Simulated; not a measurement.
input.yaml

```yaml
crystal:
  lattice:
    - [2.7637587165, 0.0, 0.0]
    - [-1.3818793582, 2.3934852584, 0.0]
    - [0.0, 0.0, 9.298302154]
  atoms:
    - { symbol: Pt, position: [1.0, 1.0, 0.0] }
    - { symbol: Pt, position: [1.0, 1.0, 0.5] }
    - { symbol: Pt, position: [0.3333333333, 0.6666666667, 0.25] }
    - { symbol: Pt, position: [0.6666666667, 0.3333333333, 0.75] }
hamiltonian:
  xc: blyp
  pseudopotentials:
    kind: paw
    paw:
      Pt: "pseudopotentials/Pt.paw"
basis:
  ecutwfc: 420
  fft_grid_basis: typed
kpoints:
  mp_grid: { grid: [14, 14, 4], shift: [0, 0, 0] }
magnetization:
  spin_polarized: false
scf:
  occupations: { method: fermi_dirac, width: 0.1 }
  lower_state_search: "off"
output:
  stress: true
```

Terminal output

```
Engine: dft, aarch64-unknown-linux-gnu
Pseudopotentials: kind: paw
Pseudopotential: Pt, paw, valence charge 18, recommended cutoff 420 eV (normal) 
Functional definition: BLYP
  parameter beta = 0.0042
  parameter a = 0.04918
  parameter b = 0.132
  parameter c = 0.2533
  parameter d = 0.349
  exchange = b88_x(beta = beta)
  correlation = lyp_c(a = a, b = b, c = c, d = d)
Crystal: 4 atoms, lattice volume = 61.508 Å³
Basis set: ecut = 420 eV, 1201 PW (Γ), exchange–correlation on 40×40×128 points (8 copies of the dense FFT grid, shifted against one another)
Bands: 44, of which v1, the nominal top of the filled ones, is band 36 counted from 1 (35 counted from 0)
Symmetry: 24 space group operations
Space group: P63/mmc (ITA 194), of the structure as read, at distance tolerance 3.9e-5 Å
k-points: 72 of 784
Non-local potential: Pt, projectors of the file, l = 0: 3, l = 1: 2, l = 2: 2, l = 3: 1
PAW form: soft (Blöchl's): semilocal exchange-correlation on the pseudo side does not see the compensation charge
PAW frozen core: Pt, regenerated for the run's functional, and the local potential with it (the file was generated under x = pbe(κ = 0.804, μ = 0.2195149727645171), c = pbe(β = 0.06672455060314922))
PAW one-centre angular grid: Pt, 590 points (default); XC on 64 Gauss nodes
Initial density: superposition of atomic densities (neutral atoms: chi_scale 0, normalization atom), corrected by the library's trained network
Initial wavefunctions: pseudopotential atomic-orbital guess
Functional: x = b88, c = lyp
SCF iter   1: F=—  HF=-50195.959713 eV  |F-HF|=—  |Δ(HF+E_count)|=         —  Δρ=1.18e-2  dr2=8.45e-2  ethr=1.77e-3  ⟨swp⟩=6.0  Hψ=11293  notcnv=0  defer=21
SCF iter   2: F=—  HF=-50195.948102 eV  |F-HF|=—  |Δ(HF+E_count)|=   1.16e-2  Δρ=6.54e-3  dr2=2.48e-2  ethr=1.17e-4  ⟨swp⟩=1.1  Hψ=3795  notcnv=0  defer=20
SCF iter   3: F=—  HF=-50195.943663 eV  |F-HF|=—  |Δ(HF+E_count)|=   4.44e-3  Δρ=1.18e-3  dr2=5.53e-4  ethr=3.45e-5  ⟨swp⟩=2.0  Hψ=4362  notcnv=0  defer=20
SCF iter   4: F=—  HF=-50195.943800 eV  |F-HF|=—  |Δ(HF+E_count)|=   1.36e-4  Δρ=1.77e-4  dr2=1.56e-5  ethr=7.68e-7  ⟨swp⟩=2.6  Hψ=4716  notcnv=0  defer=20
SCF iter   5: F=—  HF=-50195.943809 eV  |F-HF|=—  |Δ(HF+E_count)|=   9.87e-6  Δρ=4.86e-5  dr2=1.52e-6  ethr=2.17e-8  ⟨swp⟩=2.0  Hψ=4066  notcnv=0  defer=20
SCF iter   6: F=-50195.943810 eV  HF=-50195.943810 eV  |F-HF|=2.55e-8  |Δ(HF+E_count)|=   7.76e-7  Δρ=1.12e-5  dr2=4.99e-8  ethr=1.39e-10  ⟨swp⟩=3.0  Hψ=11151  notcnv=0
SCF 1 converged in 6 iterations: F = -50195.943810 eV  dr2 = 4.99e-8
SCF converged after 6 iterations
Free energy (F): -50195.943810 eV
Harris-Foulkes:  -50195.943810 eV  (|F-HF|=2.55e-8)
Internal energy: -50195.720676 eV  (E = F + TS)
E sigma→0 (E₀):  -50195.832243 eV
Entropy (-TS):   -0.223134 eV (-55.783 meV/atom)
Fermi energy:    23.303218 eV
--- Per-component energies (eV) ---
  E_band       = -510.278633
  E_kinetic    = 2557.863683
  E_local      = -5962.437292  (includes V_loc(G=0)·N_el)
  E_nonlocal   = 794.336359
  E_hartree    = 2220.216144
  E_xc         = -1033.771542
  E_vxc        = -1192.299323  (∫ρ·V_xc dr)
  E_paw        = -37936.193199  (= ΣΔE_a)
  E_vpaw       = -1148.180973  (= ΣTr[D̂ρ^β])
  E_aug_tail   = 0.000731  (compensation charges beyond the density's cutoff)
  E_ewald      = -10836.293411
  E_core_change = 0.557851  (= ΣΔE_core)
  E_smearing   = -0.223134  (= −TS)
  E_closure    = 0.000000  (closes the sum)
  Σ components = -50195.943810   (vs F -50195.943810, Δ=0.00e0)
--- Stress (GPa, compression-positive) ---
       20.894057       0.000000       0.000000
        0.000000      20.894057       0.000000
        0.000000       0.000000      19.453442
  P = ⅓ Tr σ = 20.4139 GPa (204.139 kbar)
```

Timing: the BLYP equation of state behind this (4 atoms in its input) took 3 s of wall time on 2 threads of Arm Neoverse V2. The host was shared with other jobs. The program was a development build.
